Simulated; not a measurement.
Computed with an electronic-structure code, DFT PBE, scalar-relativistic, plane waves, PAW. Cutoff 420 eV, Γ-centred meshes of about 0.25 Å⁻¹ or finer for metals and 0.3 Å⁻¹ for insulators (2π included), Gaussian smearing. Collinear spin where magnetic atoms keep a moment.

Temperature and zero-point effects are left out.

Compare these two cells of YbPO4, each relaxed at this level.

A. (ferromagnetic moments up to 0.8 μB)

Space group Cmcm (No. 63). a = 5.414 Å, b = 8.282 Å, c = 7.324 Å, α = 90.00°, β = 90.00°, γ = 90.00°
```json
{"atom": "Yb", "site": "4a", "symmetry": "2/m..", "x": "0.0000", "y": "0.0000", "z": "0.0000"}
{"atom": "P", "site": "4c", "symmetry": "m2m", "x": "0.5000", "y": "0.8583", "z": "0.2500"}
{"atom": "O", "site": "8g", "symmetry": "..m", "x": "0.2622", "y": "0.9677", "z": "0.2500"}
{"atom": "O", "site": "8f", "symmetry": "m..", "x": "0.5000", "y": "0.7579", "z": "0.0741"}
```

B. (ferromagnetic moments up to 0.8 μB)

Space group I-42m (No. 121). a = 4.912 Å, b = 4.912 Å, c = 6.048 Å, α = 90.00°, β = 90.00°, γ = 90.00°
```csv
atom,site,symmetry,x,y,z
Yb,2a,-42m,0.0000,0.0000,0.0000
P,2b,-42m,0.0000,0.0000,0.5000
O,8i,..m,0.8189,0.1811,0.3499
```

**Question.** Which would you expect to be lower, and how large is the difference?

**Answer.** A is lower, by 31 meV/atom. A has space group Cmcm (No. 63), 13.7 Å³/atom and no gap on its mesh; B has space group I-42m (No. 121), 12.2 Å³/atom and no gap. Counting O atoms around P and Yb (those within 1.25 times the shortest such distance or 1.15 times the sum of covalent radii), A has Yb 6, P 4 and B has Yb 8, P 4. The lower one is the more open, so pressure narrows the difference. Both come from trial cells of a structure search, whose lowest cell (zircon type, I4_1/amd, 12.1 Å³/atom) lies 50 meV/atom below the lower of the two. The part of the Crystallography Open Database at hand lists YbPO4 in space groups No. 88, 141; no cell shown has one of them.

No Hubbard U is applied to the open shell of Yb. The magnetic state reached may not be the lowest. In such compounds a missing gap is often an artefact of a semilocal functional without U, since the open shell pins the Fermi level. Cells relaxed within their symmetry can be saddle points. Some structure types and database cells were kept out of the candidates from the start, so a known form may be missing.

Timing: 3 of the runs behind this (PBE cell relaxation; inputs of 6 to 12 atoms) took 4 to 12 min of wall time each, on one thread of Intel Xeon 6975P-C (Granite Rapids). Launch command: `dft run input.yaml --threads 1 --pin off --max-ram 2560MiB --backend cpu --events-out ev --progress --plain --runs-dir out`. The hosts were shared with other jobs. The program was a development build.
